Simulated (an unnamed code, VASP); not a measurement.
One calculation of MgTe, two programs

Contents of INCAR:

```
PREC = Accurate ; ENCUT = 520
EDIFF = 1E-6 ; ISMEAR = -1
SIGMA = 0.02 ; LREAL = False
LASPH = True ; NELM = 100
ALGO = Normal ; ISIF = 2
LWAVE = False ; LCHARG = False
GGA = PE ; NBANDS = 11
```

Contents of KPOINTS:

```
regular mesh
0
Gamma
  8 8 8
```

Contents of POSCAR:

```
MgTe
1.0
    0.0000000000      2.9230371604      2.9230371604
    2.9230371604      0.0000000000      2.9230371604
    2.9230371604      2.9230371604      0.0000000000
Mg Te
1 1
Direct
    0.0000000000      0.0000000000      0.0000000000
    0.5000000000      0.5000000000      0.5000000000
```

Input for the unnamed code:

```yaml
crystal:
  lattice:
    - [0.0, 2.9230371604, 2.9230371604]
    - [2.9230371604, 0.0, 2.9230371604]
    - [2.9230371604, 2.9230371604, 0.0]
  atoms:
    - { symbol: Mg, position: [0.0, 0.0, 0.0] }
    - { symbol: Te, position: [0.5, 0.5, 0.5] }
kpoints:
  mp_grid: { grid: [8, 8, 8] }
  band_path:
    path:
      - [0.0, 0.0, 0.0]
      - [0.5, 0.0, 0.5]
      - [0.625, 0.25, 0.625]
      - [0.375, 0.375, 0.75]
      - [0.5, 0.5, 0.5]
      - [0.5, 0.25, 0.75]
      - [0.075, 0.075, 0.15]
    npoints: 1
hamiltonian:
  xc: pbe
scf:
  occupations: { method: fermi_dirac, width: 0.02 }
  n_extra_bands: 4
output:
  forces: true
  stress: true
  eigenvalues: true
```

Change from the starting cell: hydrostatic strain -1.8%.

Alike in both runs: task single point; functional PBE; k mesh 8 × 8 × 8; occupations fermi-dirac, width 0.02 eV; no spin polarisation.

|  | VASP | unnamed code |
| --- | --- | --- |
| version | VASP 6.6.1 | unnamed code |
| potentials or method | VASP PAW PBE potentials, release 64 (Mg, Te) | plane waves, PAW |
| plane-wave cutoff (eV) | 520 | 420 |
| valence electrons in the cell | 8 | 26 |

```csv
,VASP,unnamed code,unnamed code less VASP
pressure (GPa),3.4,3.5,+0.04
```

The two sets of potentials don't hold the same shells in valence.

Caveats: spin-orbit coupling is left out, which moves the levels of the heavy elements. A k mesh can miss the band edges.
